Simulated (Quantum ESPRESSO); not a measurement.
Runs of Quantum ESPRESSO 7.5 on CuF2. The structure is monoclinic, space group C2/m (No. 12). The conventional cell has a = 5.188 Å, b = 3.180 Å, c = 3.658 Å, α = 90.00°, β = 90.04°, γ = 90.00°. Cu (site symmetry 2/m) has 6 F at 1.93 to 2.14 Å as nearest neighbours. F (site symmetry m) has 3 Cu at 1.93 to 2.14 Å as nearest neighbours. The cell comes from a database or a generator and needn't be the stable form of this composition.

| level | form of the LDA correlation | gap on the mesh (eV) | pressure (GPa) | moment (μB) | largest force (eV/Å) |
| --- | --- | --- | --- | --- | --- |
| PBEsol+U | - | 0.69 | 2.7 | 1.00 | 1.70 |
| PBE+U | - | 0.86 | (b) | 1.00 | 1.60 |
| revPBE+U | - | 0.92 | 14.2 | 1.00 | 1.57 |
| RPBE+U | - | 0.94 | (c) | 1.00 | (a) |
| PW91+U | - | 0.86 | 8.9 | 1.00 | 1.62 |
| LDA+U | PZ81 | 0.41 | -4.2 | 1.00 | 1.80 |

Alike in all rows: task single point; potentials or basis unnamed-code NC SR PBE; spin collinear, ferromagnetic start; Cu d U = 3 eV; cell as given; k mesh 7 × 7 × 5; cutoff (eV) 1320; smearing gaussian 0.05 eV.

**Question.** Estimate the missing entries.

**Answer.** (a) 1.56; (b) 9.8; (c) 15.8.

Caveats: an odd mesh through Γ misses points on the zone boundary, where band edges often lie; a cell with one magnetic atom can't hold antiferromagnetic order, which such compounds often take; the potentials were made for another functional, which shifts forces and pressure (some runs); forces of over 1 eV/Å show positions far from the minimum, so gaps and moduli don't describe the material at rest (some runs).

Wall time of the runs with 3 atoms in the input: PBE+U single point, 2.8 min; PBEsol+U single point, 2.8 min; revPBE+U single point, 2.8 min; RPBE+U single point, 2.8 min; LDA+U single point, 2.8 min; PW91+U single point, 3.1 min. They ran on 2 MPI ranks of Arm Neoverse N1. This isn't a like-for-like benchmark. The hosts were shared with other jobs, which can slow a run.
